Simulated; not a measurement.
BeI2 (CdI2 type), relaxed with r2SCAN+rVV10. Be is surrounded by 6 I at 2.68 Å; I is surrounded by 3 Be at 2.68 Å.

Space group P-3m1 (No. 164). a = 3.833 Å, b = 3.833 Å, c = 6.658 Å, α = 90.00°, β = 90.00°, γ = 120.00°
```csv
atom,site,symmetry,x,y,z
Be,1a,-3m.,0.0000,0.0000,0.0000
I,2d,3m.,0.3333,0.6667,0.2276
```

The questions ask for values computed with a plane-wave code on this geometry. The calculation is non-magnetic, and the structure need not be a phase that has been made.

Given (12×12×4 mesh): With r2SCAN the valence top lies at k = (0, 0.130, -0.104) and the conduction bottom at k = (0, 0.484, 0.323), 2.81 eV higher; the smallest vertical gap, at L–M (0.60 of the way from L), is 3.39 eV.

Question: Estimate the gap with LDA on 12×12×4.

Answer: LDA gives an indirect gap of 2.37 eV, from k = (0, 0.130, -0.104) to k = (0, 0.484, 0.323); the least direct gap is 2.95 eV at L–M (0.60 of the way from L). The gap differs by -0.44 eV from r2SCAN's.

Question: Estimate the gap with HSE06 on 6×6×4.

Answer: With HSE06 the valence top lies at k = (0, 0.130, -0.104) and the conduction bottom at k = (0, 0.484, 0.323), 3.22 eV higher; the smallest vertical gap, at L–M (0.60 of the way from L), is 3.82 eV. The gap differs by +0.41 eV from r2SCAN's.

Question: How does the gap change from r2SCAN to HSE06+SOC (6×6×2)?

Answer: With HSE06+SOC the valence top lies at k = (0, 0.130, -0.104) and the conduction bottom at k = (0, 0.484, 0.323), 3.02 eV higher; the smallest vertical gap, at L–M (0.60 of the way from L), is 3.66 eV. The gap differs by +0.21 eV from r2SCAN's.

Question: Order these levels by the gap that they give, smallest first.
A. DDH-PBE0
B. HSE06
C. Hartree-Fock
D. LDA
E. r2SCAN
F. r2SCAN0
G. PBE0

Answer: D (2.37 eV), E (2.81 eV), B (3.22 eV), A (3.44 eV), G (3.90 eV), F (4.16 eV), C (8.92 eV).

Question: Roughly how does the cost of the HSE06+SOC run (6×6×2) compare with r2SCAN's (12×12×4)?

Answer: About 60 times as much (10 core-minutes against 11 core-seconds, on a shared machine).

Only the levels marked +SOC include spin-orbit coupling.

Where an edge lies off the special points, it is a point of the mesh or the k point where a search put PBE's edge or least direct gap, reused for the other functionals, whose own edges may lie a little apart.

Coordinates of k points refer to the reciprocal vectors of the primitive cell of the runs.

The meshes of the hybrids are coarse, so their gaps aren't converged to the digits shown.

PBE's own run along the path (2.42 eV) came before the search for the edges and missed one, so it isn't listed.
